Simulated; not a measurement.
# rocksalt-structured ZrB

Level of theory: DFT, PBE, scalar-relativistic, no spin polarisation; plane waves to 420 eV with PAW datasets, 12×12×12 k-mesh, Gaussian smearing of 0.05 eV. The datasets are the program's generated set soft_2.

```
Zr B
1.0
     0.00000    2.45212    2.45212
     2.45212    0.00000    2.45212
     2.45212    2.45212    0.00000
Zr B
1 1
Direct
  0.50000 0.50000 0.50000
  0.00000 0.00000 0.00000
```

The compound is reported in the structure type of the start.

The geometry was relaxed with PBE and stays fixed; the gap of the first row includes a band path, the others are on their meshes. A negative pressure means that the level wants a smaller cell.

| level | k-mesh | gap (eV) | P (GPa) | rough cost (core-min) |
| --- | --- | --- | --- | --- |
| PBE | 12×12×12 | metal | 0.0 | – |
| LDA | 12×12×12 | metal | -7.3 | 0.03 |
| r²SCAN | 12×12×12, 500 eV | metal | 0.7 | 0.09 |
| PBE with spin–orbit coupling | 12×12×12 | metal | 0.0 | 0.23 |

(1) Give the gap and the pressure for PBEsol (12×12×12).

Answer:

(1) Gap zero (metallic), pressure -4.1 GPa; cost roughly 2.1 core-seconds.

**Why the levels differ.**

To first order a pressure P at this geometry moves the equilibrium volume by ΔV/V ≈ P/B0, with B0 = 161 GPa from PBE's equation of state: r²SCAN 0.72/160.6 = +0.4 %, about 14.8 Å³/atom; PBEsol −4.12/160.6 = −2.6 %, about 14.4 Å³/atom; LDA −7.32/160.6 = −4.6 %, about 14.1 Å³/atom (from 14.74). These are estimates, not relaxations.

The pressures rise from LDA over PBEsol to PBE. The gradient terms favour an uneven density and so weaken the binding; PBEsol's are smaller than PBE's, and LDA has none.

The cell is a metal with an odd number of electrons, and spin polarisation wasn't tried.

Pressures are a third of the stress tensor's trace; costs are rough, on shared cores (Arm Neoverse V1).
